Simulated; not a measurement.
# BaZn5: from a trial structure to a relaxed crystal

All numbers below come from DFT PBE, scalar-relativistic, plane waves, PAW. Cutoff 420 eV, Γ-centred k mesh, Gaussian smearing, no spin polarisation in the final step.

BaZn5 was placed on the sites of a reported Be5Au cell (F-43m, No. 216), with Ba in place of Au, Zn in place of Be, at a guessed volume.

```
Ba Zn
1.0
     0.00000    3.87991    3.87991
     3.87991    0.00000    3.87991
     3.87991    3.87991    0.00000
Ba Zn
1 5
Direct
  0.00000 0.00000 0.00000
  0.37500 0.87500 0.37500
  0.37500 0.37500 0.87500
  0.37500 0.37500 0.37500
  0.87500 0.37500 0.37500
  0.75000 0.75000 0.75000
```

Steps on the 4×4×4 mesh (6 atoms). 4 of 4 steps are shown, and the free energy counts from the last. Trial steps that were taken back and renewals of the plane-wave basis can be among the rows.

```json
{"step": "1", "ΔF (meV/atom)": "23.2", "V (Å³/atom)": "19.47", "P (GPa)": "4.19", "largest force component (eV/Å)": "0.111"}
{"step": "2", "ΔF (meV/atom)": "1.5", "V (Å³/atom)": "20.96", "P (GPa)": "0.61", "largest force component (eV/Å)": "0.042"}
{"step": "3", "ΔF (meV/atom)": "0.7", "V (Å³/atom)": "21.24", "P (GPa)": "0.10", "largest force component (eV/Å)": "0.016"}
{"step": "4", "ΔF (meV/atom)": "0.0", "V (Å³/atom)": "21.24", "P (GPa)": "0.11", "largest force component (eV/Å)": "0.016"}
```

A final relaxation ran on a 8×8×8 mesh. The relaxed crystal, F-43m (No. 216):

Space group F-43m (No. 216). a = 8.000 Å, b = 8.000 Å, c = 8.000 Å, α = 90.00°, β = 90.00°, γ = 90.00°
| atom | site | symmetry | x | y | z |
| --- | --- | --- | --- | --- | --- |
| Ba | 4a | -43m | 0.0000 | 0.0000 | 0.0000 |
| Zn | 16e | .3m | 0.6231 | 0.1231 | 0.1231 |
| Zn | 4c | -43m | 0.2500 | 0.2500 | 0.2500 |

```json
{"Volume per atom": "21.33 Å³", "Density": "6.02 g/cm³", "Energy over the elements": "-0.03 eV/atom", "Gap on the 8×8×8 mesh": "0 eV (a metal)"}
```

The zero of energy is the elements' standard structures at the same level; no fitted shifts are applied.

The final run used a 8×8×8 mesh on its 6-atom cell and 0.10 eV smearing. For metals, differences of a few meV/atom aren't resolved.

A structure relaxed within its symmetry needn't be a true minimum.

Cost: 3 runs of about 1.5 core-minutes in all, on Arm Neoverse V1 (shared hosts).